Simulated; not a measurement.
input.yaml:

```yaml
crystal:
  lattice:
    - [0.0, 3.5106060111, 3.5106060111]
    - [3.5106060111, 0.0, 3.5106060111]
    - [3.5106060111, 3.5106060111, 0.0]
  atoms:
    - { symbol: Eu, position: [0.0, 0.0, 0.0], spin: 7.59 }
    - { symbol: Cl, position: [0.25, 0.25, 0.25] }
    - { symbol: Cl, position: [0.75, 0.75, 0.75] }
basis:
  ecutwfc: 420
  ecutrho_ratio: 4
kpoints:
  mp_grid: { grid: [4, 4, 4] }
hamiltonian:
  xc: pbe
  hubbard: { sites: [{ species: Eu, l: f, u_eff: 6.0 }] }
scf:
  occupations: { method: gaussian, width: 0.05 }
  lower_state_search: "off"
output:
  forces: true
  stress: true
  eigenvalues: true
  populations: true
  hubbard: { sites: [{ species: Eu, l: f }] }
magnetization:
  spin_polarized: true
checkpoint:
  read: start.run
```

Launched as:
```sh
dft run input.yaml --threads 2 --pin off --max-ram 2662MiB --backend cpu --events-out ev --progress --plain --runs-dir out
```

The folder start.run holds the converged state of an earlier run on the same cell; the run starts from that state's density and uses only the symmetry operations that the state has.

The start was a prototype's sites filled with these elements, not a measured cell.

Problem. What will the run give?

Solution. Pressure 0.0 GPa, gap on the mesh 3.84 eV, site spin moments Eu 6.90 μB (PBE+U, scalar-relativistic).

Problem. About how long does the run take on 2 threads of Intel(R) Xeon(R) Platinum 8259CL CPU @ 2.50GHz (Skylake/Cascade Lake) (shared host), and how much memory does it need?

Solution. About 2 s, with a peak of 0.41 GiB.

What the program printed, in part:

```
Eu: projections on atomic orbitals take those of the free atom [Kr 4d10] 4f7 5s2 5p6 5d0 6s2, of charge +0.00 (hamiltonian.pseudopotentials.projection_atoms); the dataset's partial waves leave at most 1.0e-3 of an orbital's norm unspanned inside its sphere
Cl: projections on atomic orbitals take those of the free atom [Ne] 3s2 3p5, of charge +0.00 (hamiltonian.pseudopotentials.projection_atoms); the dataset's partial waves leave at most 2.1e-7 of an orbital's norm unspanned inside its sphere
Pseudopotentials: kind: paw
Pseudopotential: Eu, paw, valence charge 17, recommended cutoff 420 eV (normal), Eu.paw
Pseudopotential: Cl, paw, valence charge 7, recommended cutoff 420 eV (normal), Cl.paw
Crystal: 3 atoms, lattice volume = 86.532 Å³
Basis set: ecut = 420 eV, 1687 PW (Γ), exchange–correlation on 72×72×72 points (8 copies of the dense FFT grid, shifted against one another)
Bands: 24, of which v1, the nominal top of the filled ones, is band 16 counted from 1 (15 counted from 0)
Symmetry: 48 space group operations
Space group: Fm-3m (ITA 225), of the structure as read, at distance tolerance 4.4e-5 Å
Magnetic group: BNS 225.116 (UNI 1618), of the structure as read, at distance tolerance 4.4e-5 Å
k-points: 8 of 64
Initial density: read from a saved state, or passed on in memory by an earlier SCF of this step, an earlier step, the calling program or the single point that the run made first
Starting moments: Σ|m| = 7.59 μB on 1 of 3 sites; this step starts from the density that it was given
Initial wavefunctions: pseudopotential atomic-orbital guess
Functional: x = pbe(κ = 0.804, μ = 0.21951), c = pbe(β = 0.06672)
iter 1 solved again at ethr=5.86e-9 eV; its pass at ethr=3.10e-3 eV (dr2=1.82e-6 eV) is discarded
```

SCF trace (energy estimate counted from the last row):
```
iteration  ΔE (eV)  density residual (eV)  M (μB)
        1  1.0e-06                1.25e-8   7.000
        2    0.000                2.09e-9   7.000
```

```
SCF 1 converged in 2 iterations: F = -10932.558020 eV  dr2 = 2.09e-9
SCF converged after 2 iterations
Magnetization: 7.0000 μB (19.0000 up, 12.0000 down)
Absolute magnetization: 7.0871 μB (∫|ρ↑−ρ↓|, with the PAW one-centre terms)
Per-site moments (μB) at R_I (Å): [(6.90148, 1.25411), (-0.01672, 1.25411), (-0.01672, 1.25411)]
Free energy (F): -10932.558020 eV
E sigma→0 (E₀):  -10932.558020 eV
Fermi energy:    7.072150 eV
--- Per-component energies (eV) ---
  E_band       = -103.730124
  E_kinetic    = 670.560742
  E_local      = -2817.215800  (includes V_loc(G=0)·N_el)
  E_nonlocal   = 541.606556
  E_hartree    = 1096.151954
  E_xc         = -390.679196
  E_vxc        = -445.865393  (∫ρ·V_xc dr)
  E_hubbard    = 0.056633  (on-site DFT+U / exact-exchange correction)
  E_vhub       = -20.909303  (the Hubbard potential's part of the band-sum identity)
  E_paw        = -7712.617915  (= ΣΔE_a)
  E_vpaw       = -224.211185  (= ΣTr[D̂ρ^β])
  E_aug_tail   = 0.000181  (compensation charges beyond the density's cutoff)
  E_ewald      = -2320.421175
  E_smearing   =  0.000000  (= −TS)
--- Forces (eV/Å), atoms counted from 1 ---
  atom   1  Eu     0.00000000     0.00000000     0.00000000
  atom   2  Cl     0.00000000     0.00000000     0.00000000
  atom   3  Cl     0.00000000     0.00000000     0.00000000
--- Stress (GPa, compression-positive) ---
        0.002523       0.000000       0.000000
        0.000000       0.002523       0.000000
        0.000000       0.000000       0.002523
  P = ⅓ Tr σ = 0.0025 GPa (0.025 kbar)
--- Löwdin populations: 3 sites ---
  site symbol       q [e]    m [muB]
     0     Eu     16.3958     7.0339
     1     Cl      7.2793    -0.0205
     2     Cl      7.2793    -0.0205
--- Occupation matrices: 1 shell (run DFT+U table (all-electron-ortho-atomic); ε = 4.02e-4) ---
  Eu0 f_4F up     Tr n = 6.9943  λ = 0.999 0.999 0.999 0.999 0.999 0.999 0.999
  Eu0 f_4F dn     Tr n = 0.0132  λ = 0.001 0.001 0.001 0.001 0.001 0.001 0.005
```

For elements this heavy, spin–orbit coupling would shift levels and gaps; it isn't included here. The run wasn't fully tested for a lower electronic state. Site moments are of spin, integrated over atomic spheres.
